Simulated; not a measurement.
LiAlO2 as one 4-atom ordering (R-3m) on the rocksalt lattice, relaxed with r2SCAN: it is trigonal, R-3m (No. 166); conventional cell a = 2.797 Å, c = 14.161 Å, 7.99 Å³ an atom. Li is surrounded by 6 O at 2.10 Å; Al is surrounded by 6 O at 1.91 Å; O is surrounded by 3 Al at 1.91 Å and 3 Li at 2.10 Å. One-shot G0W0@PBE on a 6×6×6 mesh (contour deformation, no spin-orbit coupling), from a PBE gap of 6.614 eV over the mesh points (the G0W0 gap is indirect on the mesh); the number N of bands summed and the screening cutoff rise together. (Calculated; spin-unpolarised; the phase may be known or hypothetical.)

```
  N  cutoff (eV)  1000/N  G0W0 gap (eV)
 60           80  16.667          9.115
129          140   7.752          9.373
```

**Question.** Lay a straight line in 1000/N through these rows.

**Answer.** The slope is -0.0289 eV per unit of 1000/N and the intercept 9.597 eV.

**Question.** Predict the gap at N = 229 (210 eV).

**Answer.** 9.597 + (-0.0289) × 4.367 = 9.471 eV; the run gives 9.500 eV, +0.029 eV from the line.

**Question.** With that run's result added, what limit do the last two rows suggest?

**Answer.** Their slope is (9.500 − 9.373)/(4.367 − 7.752) = -0.0375, which meets 1/N = 0 at 9.66 eV, against 9.597 eV from the first line. The slope steepens, so 1/N isn't yet asymptotic and the true limit probably lies higher still; the k mesh isn't extrapolated.

Time and hardware: 3 timed runs behind this (inputs of 4 atoms) took 82 s to 7 min of wall time each, on 2 threads of Intel Xeon Platinum 8259CL (Skylake/Cascade Lake). Launch command: `dft run input.yaml --threads 2 --pin off --max-ram 3686MiB --backend cpu --events-out ev --progress --plain --runs-dir out`. The hosts were shared, so the times are rough. The program was a development build.
